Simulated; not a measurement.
Theory: DFT PBE, scalar-relativistic, plane waves, PAW. Several structures of Sr₂SnO₃ were relaxed, and the powder pattern of one of them was computed from 10° to 70° in 2θ (λ = 1.5406 Å; lines under 1 % are left out).

Cu Kα1 powder pattern (kinematic, no thermal factors).
| 2θ (°) | relative intensity |
| --- | --- |
| 17.37 | 4 |
| 18.51 | 32 |
| 25.48 | 55 |
| 26.29 | 8 |
| 31.68 | 100 |
| 35.15 | 36 |
| 37.52 | 63 |
| 40.01 | 10 |
| 41.62 | 2 |
| 42.15 | 8 |
| 44.42 | 6 |
| 45.91 | 21 |
| 52.35 | 44 |
| 54.11 | 21 |
| 56.01 | 7 |
| 57.45 | 5 |
| 57.69 | 2 |
| 60.73 | 4 |
| 60.90 | 16 |
| 61.13 | 1 |
| 64.07 | 28 |
| 66.18 | 21 |
| 67.49 | 1 |
| 69.38 | 2 |

Question: Which structure gives it?
A.

```
Sr Sn O
1.0
     4.79018    0.00000    0.00000
     0.00000    4.79018    0.00000
     0.00000    0.00000    5.10241
Sr Sn O
2 1 3
Direct
  0.50000 0.00000 0.46020
  0.00000 0.50000 0.46020
  0.50000 0.50000 0.93023
  0.50000 0.00000 0.97853
  0.00000 0.50000 0.97853
  0.00000 0.00000 0.47539
```

B.

```
Sr Sn O
1.0
     4.57578    0.00000    0.00000
     0.00000    4.57578    0.00000
     0.00000    0.00000    8.38920
Sr Sn O
2 1 3
Direct
  0.50000 0.50000 0.74962
  0.50000 0.50000 0.25038
  0.00000 0.00000 0.00000
  0.00000 0.50000 0.00000
  0.50000 0.00000 0.00000
  0.50000 0.50000 0.00000
```

C.

```
Sr Sn O
1.0
     6.48189    0.00000    0.00000
    -3.24094    5.61348    0.00000
     0.00000    0.00000    3.27750
Sr Sn O
2 1 3
Direct
  0.33333 0.66667 0.50000
  0.66667 0.33333 0.50000
  0.00000 0.00000 0.50000
  0.00000 0.50000 0.00000
  0.50000 0.00000 0.00000
  0.50000 0.50000 0.00000
```

Answer: A. Its strongest line, at 2θ = 31.68°, has d = λ/(2 sin θ) = 2.822 Å and is the (1 1 1) reflection of the conventional P4mm cell with a = 4.790 Å, c = 5.102 Å. The others have their strongest lines at 10.5° (B); 27.5° (C).

The cells needn't be stable.
